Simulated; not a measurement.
# Forms of Ti₃C: one energy to predict

Method: DFT PBE, scalar-relativistic, plane waves, PAW. All cells share a 420 eV cutoff and Γ-centred k meshes spaced about 0.3 Å⁻¹ or finer (0.25 for metals, 2π included). No spin polarisation.

These are static total energies at zero pressure. Rows are sorted by volume; energies count from the lowest form computed. Coordination counts Ti atoms around C (those within 1.25 times the shortest such distance or 1.15 times the sum of covalent radii).

```tsv
row	form	source	atoms	coordination	V (Å³/atom)	gap on mesh (eV)	ΔE (meV/atom)
1	R-3m	invented	4	C 6	14.3	0	24
2	P-3m1	invented	4	C 6	14.4	0	0
3	P6_322	invented	8	C 6	14.5	0	32
4	C2/m	invented	8	C 6	14.6	0	28
5	P-31m	invented	8	C 6	14.6	0	?
6	Immm	invented	4	C 6	14.7	0	14
```

The cell of row 5:

Space group P-31m (No. 162). a = 5.271 Å, b = 5.271 Å, c = 4.860 Å, α = 90.00°, β = 90.00°, γ = 120.00°
```csv
atom,site,symmetry,x,y,z
Ti,6k,..m,0.6578,0.0000,0.2550
C,2d,3.2,0.3333,0.6667,0.5000
```

Q: How far above the lowest form does the open row lie?

A: 38 meV/atom, which puts it above row 3, the highest in the table. Counting Ti atoms around C, row 5 and the lowest form (row 2) both have C 6.

An observed structure of this formula, if there is one, may be missing.

For metals, differences of a few meV/atom aren't resolved. Cells relaxed within their symmetry can be saddle points. Some types were kept out of the candidates beforehand, so the set may lack a known form.

Wall times, where recorded: PBE cell relaxation (12 runs, 4 to 8 atoms), 8 s to 4.5 min each on one thread; PBE phonon run, 6.3 min on 3 threads. They ran on Intel Xeon at 2.7 GHz. Launch command of the longest: `dft run input.yaml --threads 3 --pin off --max-ram 7680MiB --backend cpu --events-out ev --progress --plain --runs-dir out`. The times give a sense of scale, and aren't a controlled comparison. The hosts were shared, so the times are rough. The program was a development build.
